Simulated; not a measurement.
**CdSiN₂ in 5 trial structures**

CdSiN₂ was placed in 5 structures, borrowed from other compounds or built from prototypes, and relaxed with PBEsol and then r2SCAN+rVV10 in a PAW code, symmetry kept. Energies are static, from a final single point; gaps are the least over its mesh and special points. No spin polarisation and no zero-point or thermal terms; whether a cell exists isn't addressed.

| start | ends in | volume (Å³/atom) | energy, r2SCAN+rVV10 (meV/atom) | gap, r2SCAN+rVV10 (eV) | shaken (PBEsol) |
| --- | --- | --- | --- | --- | --- |
| ordering on wurtzite | Pmn2_1 | 11.76 | 98 | 0.69 | returns (8 atoms) |
| ordering on wurtzite (b) | P3m1 | 11.98 | 320 | metal | returns (8 atoms) |
| ordering on zincblende | P-4m2 | 11.68 | 0 | 1.52 | returns (8 atoms) |
| ordering on zincblende (c) | R3m | 12.02 | 319 | metal | returns (8 atoms) |
| ordering on zincblende (b) | P-4m2 | 12.20 | 305 | metal | falls 66 meV |

Energies count from the lowest cell; the last column tells what a randomly displaced small cell does when relaxed without symmetry, which tests only the distortions that fit it.

Of the symmetric cells the lowest is the one started from ordering on zincblende, which ends in P-4m2 (No. 115), 98 meV an atom below the next (ordering on wurtzite). Other structures, not tried here, could lie lower.

The cells shaken are PBEsol's, whose volumes can differ from those tabled by ten per cent. The falls are PBEsol's, in meV an atom on the shaken cell's own mesh; a cell that falls isn't a minimum, and its place in the table may change once it distorts.

The cells in order of energy (the first three):
- ordering on zincblende: P-4m2, 11.68 Å³ an atom. Cd is surrounded by 4 N at 2.22 Å; N is surrounded by 2 Si at 1.77 Å and 2 Cd at 2.22 Å; Si is surrounded by 4 N at 1.77 Å.
- ordering on wurtzite: Pmn2_1, 11.76 Å³ an atom. Cd has 5 N at 2.23–2.54 Å; Si has 4 N at 1.66–1.83 Å; N has 1 Si at 1.66 Å and 4 Cd at 2.23–2.54 Å; N has 3 Si at 1.78–1.83 Å and 1 Cd at 2.47 Å.
- ordering on zincblende (b): P-4m2, 12.20 Å³ an atom. Around Cd lie 4 N at 2.10–2.45 Å; around N lie 4 Cd at 2.10 Å; around N lie 2 Si at 1.71 Å and 2 Cd at 2.45 Å; around Si lie 4 N at 1.71–1.88 Å; around N lie 4 Si at 1.88 Å.

The lowest symmetric cell:
```yaml
crystal:
  lattice:
    - [3.02641, 0.00000, 0.00000]
    - [0.00000, 3.02641, 0.00000]
    - [0.00000, 0.00000, 5.10146]
  atoms:
    - { symbol: Cd, position: [0.00000, 0.00000, 0.00000] }
    - { symbol: N, position: [0.00000, 0.50000, 0.31932] }
    - { symbol: Si, position: [0.50000, 0.50000, 0.50000] }
    - { symbol: N, position: [0.50000, 0.00000, 0.68068] }
```

Spin-orbit coupling is left out.

Wall-clock times with 4 to 8 atoms in the input: r2SCAN+rVV10 single point (5 runs), 18 to 22 s each; r2SCAN+rVV10 relaxation (5 runs), 28 to 81 s each; PBEsol relaxation (10 runs), 23 s to 2.2 min each. They ran on 2 to 4 threads of various Arm Neoverse and Intel Xeon processors. Launch command of the longest: `dft run input.yaml --threads 2 --pin off --max-ram 2211MiB --backend cpu --events-out ev --progress --plain --runs-dir out`. This isn't a like-for-like benchmark. The hosts were shared with other jobs. The program was a development build.
